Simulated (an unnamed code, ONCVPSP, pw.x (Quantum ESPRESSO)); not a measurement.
silver: does the ONCV potential hold in the solid?

| Quantity | Value |
| --- | --- |
| Element | Ag |
| Generator | ONCVPSP 4.0.1.1 (patched build) |
| Type | optimised norm-conserving Vanderbilt (ONCV) |
| Functional | PBE |
| Relativity | scalar-relativistic |
| Frozen core | [Kr] |
| Valence charge | 11 |
| Reference configuration | 4d10 5s1 |
| Partial waves | 5s: rc 2.75 bohr, ncon 4, nbas 7, qcut 2.2 1/bohr, 2 projectors, debl 3.1 Ha; p scattering state at 0.24 Ha: rc 2.40 bohr, ncon 4, nbas 8, qcut 3.2 1/bohr, 1 projector; 4d: rc 1.55 bohr, ncon 5, nbas 10, qcut 11.9 1/bohr, 2 projectors, debl 0.3 Ha |
| Local potential | polynomial inside 1.20 bohr (lpopt 5, dvloc0 6 Ha) |
| Core correction | none |

Atomic tests: cutoffs needed: 34 Ha and 41 Ha (the cutoffs (Ha) at which the residual kinetic energy of the hardest occupied pseudo-wave falls to 1 and 0.1 mHa per electron); ghost test: no bound ghost flagged; GHOST(+) flagged for p at 15.3 eV, s at 23.7 eV; configuration tests: 1 of 4 tests not solved or not reliable.

Crystal test: bcc Ag in pw.x 7.5, no spin, 14³ k-points, Fermi–Dirac smearing 0.01 Ry, cutoffs 95/380 Ry. The reference is all-electron LAPW (unnamed code) with the same functional, mesh and smearing; V0 and B0 come from Birch–Murnaghan fits to the pressures at five volumes. Errors are pseudo minus all-electron; Δ is the rms difference of the E(V) curves that follow from these fits, minima aligned, over ±6 % about the mean V0. Mesh and smearing are coarse, so the numbers serve the comparison and aren't converged zero-temperature values; the lattice is a test structure that the element need not adopt.

All-electron: a0 = 3.302 Å (V0 = 18.01 Å³/atom), B0 = 87.5 GPa.

How far does the potential miss the all-electron equation of state?

mean pressure error (GPa): -4.01; a0 (Å): 3.253; a0 error (%): -1.50; B0 error (%): +13.1; Δ (meV/atom): 16.3. This is a poor potential for the solid. The generator flags a localised state at positive energy (p at 15 eV, s at 24 eV). Atomic configuration tests: 1 of 4 tests not solved or not reliable.

```tsv
V (Å³/atom)	P all-electron (GPa)	P pseudo (GPa)
17.054	5.55	0.91
17.503	2.69	-1.61
17.952	0.27	-3.71
18.401	-1.78	-5.48
18.850	-3.51	-6.95
```

At the middle volume, how do free energy and pressure move when the wave cutoff is lowered (ecutrho kept at four times it)?

```tsv
cutoff (Ry)	shift of F (meV/atom)	shift of P (GPa)
43	+7097.3	-216.74
57	+1206.5	-54.96
76	+70.7	-5.14
```

The run at the middle volume (104 k-points, 10 iterations) took about 80 s on one core of a shared host (Neoverse-N1, 64 threads, 124 GiB, load 57).
